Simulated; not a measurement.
**YbIr2: a bulk modulus from differences**

The cell was reached from a generator's guess, though it ends in a space group that the part of the Crystallography Open Database at hand lists for this formula.

The calculation used DFT PBE, scalar-relativistic, plane waves, PAW. Settings of the last relaxation (6-atom cell): 420 eV, 8×8×8 k points, Gaussian smearing of 0.10 eV, no spin polarisation.

Space group Fd-3m:1 (No. 227). a = 7.551 Å, b = 7.551 Å, c = 7.551 Å, α = 90.00°, β = 90.00°, γ = 90.00°
```csv
atom,site,symmetry,x,y,z
Yb,8a,-43m,0.5000,0.0000,0.5000
Ir,16d,.-3m,0.1250,0.6250,0.1250
```

The cell was set to several volumes, with shape and atoms relaxed at each where symmetry leaves them free. Pressure is positive in compression, and energies count from the lowest row. No row has a gap on its mesh.

```csv
row,V (Å³/atom),P (GPa),ΔE (meV/atom)
1,15.787,32.11,190.0
2,16.325,?,?
3,16.864,13.28,41.6
4,17.402,6.06,9.7
5,17.940,0.00,0.0
6,18.478,-5.09,9.0
7,19.016,-9.34,33.7
8,19.734,-13.95,86.6
```

**Question.** Find B = −V·ΔP/ΔV from rows 4 and 6 and from rows 1 and 3, and from the two its slope B′ and its value B0 at zero pressure.

**Answer.** Rows 4 and 6 give −(17.402 + 18.478)/2 × (-5.09 − (6.06))/(18.478 − 17.402) = 185.9 GPa at a mean pressure of 0.48 GPa. Rows 1 and 3 give −(15.787 + 16.864)/2 × (13.28 − (32.11))/(16.864 − 15.787) = 285.4 GPa at a mean pressure of 22.70 GPa. So B′ = (285.4 − 185.9)/(22.70 − (0.48)) = 4.48 and B0 = 185.9 − 4.48 × (0.48) = 183.7 GPa. A third-order Birch–Murnaghan fit to all the energies gives B0 = 184.9 GPa and B′ = 4.8.

**Question.** Estimate the pressure and energy of row 2.

**Answer.** From row 5, V0 = 17.940 × (1 + (0.00)/183.7) = 17.940 Å³/atom. Murnaghan's form P = (B0/B′)·[(V0/V)^B′ − 1] gives (183.7/4.48) × [(17.940/16.325)^4.48 − 1] = 21.57 GPa; the computed pressure is 21.88 GPa, so the estimate is off by -0.31 GPa. The work of compression from row 3, with the mean of the two pressures, gives ΔE = 41.6 + (21.57 + 13.28)/2 × (16.864 − 16.325)/160.2 × 1000 = 100.2 meV/atom (1 eV/Å³ = 160.2 GPa); the computed value is 100.0 meV/atom.

Spin–orbit coupling, which can matter for Ir, is left out. The cell is a metal run without spin; a magnetic state may lie lower. The 4f shell of Yb is treated without a Hubbard U. All volumes keep the k mesh of the relaxed cell. A structure relaxed within its symmetry needn't be a true minimum.

Wall-clock times with 6 atoms in the input, where recorded: PBE single point (7 runs), 13 to 18 s each; PBE cell relaxation (2 runs), 21 to 66 s each. They ran on one thread of Arm Neoverse V1. Launch command: `dft run input.yaml --threads 1 --pin off --max-ram 2560MiB --backend cpu --events-out ev --progress --plain --runs-dir out`. This isn't a like-for-like benchmark. The hosts were shared, so the times are rough. The program was a development build.
